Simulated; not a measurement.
Trial structure of Al₂Ni₃, not yet relaxed:

```
Al Ni
1.0
     0.00000    2.99174    3.68894
     2.85537    0.00000    3.68894
     2.85537    2.99174    0.00000
Al Ni
2 3
Direct
  0.30095 0.69905 0.69905
  0.69905 0.30095 0.30095
  0.18787 0.81213 0.18787
  0.81213 0.18787 0.81213
  0.25000 0.25000 0.25000
```

Computed with an electronic-structure code, DFT PBE, scalar-relativistic, plane waves, PAW. Plane waves to 420 eV, a k mesh through Γ of 6×6×6 on the computed 5-atom cell and Gaussian smearing (0.10 eV); collinear spin from starting moments 0.0 0.0 2.0 2.0 2.0 μB.

Formation energies are uncorrected and refer to the elements' standard structures at the same level.

Question: How far from equilibrium is it?

Answer: The pressure is 48.9 GPa (the mean over three directions, positive in compression), the largest force is 2.27 eV/Å, and the energy is +0.70 eV/atom against the elements. The shortest distance is 2.05 Å.

Question: How much does it gain on relaxing, and where does it end?

Answer: Relaxing gains about 0.88 eV/atom (the start's value is from the coarse mesh, so the gain is rough) in 35 ionic steps and ends at −0.18 eV/atom on the finer mesh. The symmetry stays F222 (No. 22). The volume per atom grows by 5.2 %, from 12.6 to 13.3 Å³. The shortest distance goes from 2.05 Å (Al–Ni) to 2.32 Å (Ni–Ni). Conventional cell: a = 3.762 Å, b = 7.505 Å, c = 9.396 Å. Al is surrounded by 2 Ni at 2.36 Å, 1 Al at 2.56 Å, 4 Ni at 2.57 Å, 2 Al at 2.85 Å and 2 Ni at 2.86 Å; Ni on a site of symmetry 2 is surrounded by 3 Ni at 2.32–2.39 Å, 4 Al at 2.57 Å, 2 Ni at 2.62 Å and 2 Al at 2.86 Å; around Ni on a site of symmetry 222 lie 4 Al at 2.36 Å and 4 Ni at 2.62 Å.

The last run used a 12×12×12 mesh for its 5-atom cell and Gaussian smearing of 0.10 eV. Trial moments died out on the coarse mesh, so the last step has no spin; another magnetic start might hold. The relaxation can't lower the symmetry of the start. A structure relaxed within its symmetry needn't be a true minimum.

Wall time of the runs with 5 atoms in the input, where recorded: PBE single point, 11 s; PBE cell relaxation (2 runs), 2 to 6 min each. They ran on 4 threads of Arm Neoverse V1. Launch command: `dft run input.yaml --threads 4 --pin off --max-ram 8192MiB --backend cpu --events-out ev --progress --plain --runs-dir out`. The times give a sense of scale, and aren't a controlled comparison. The hosts were shared, so the times are rough. The program was a development build.
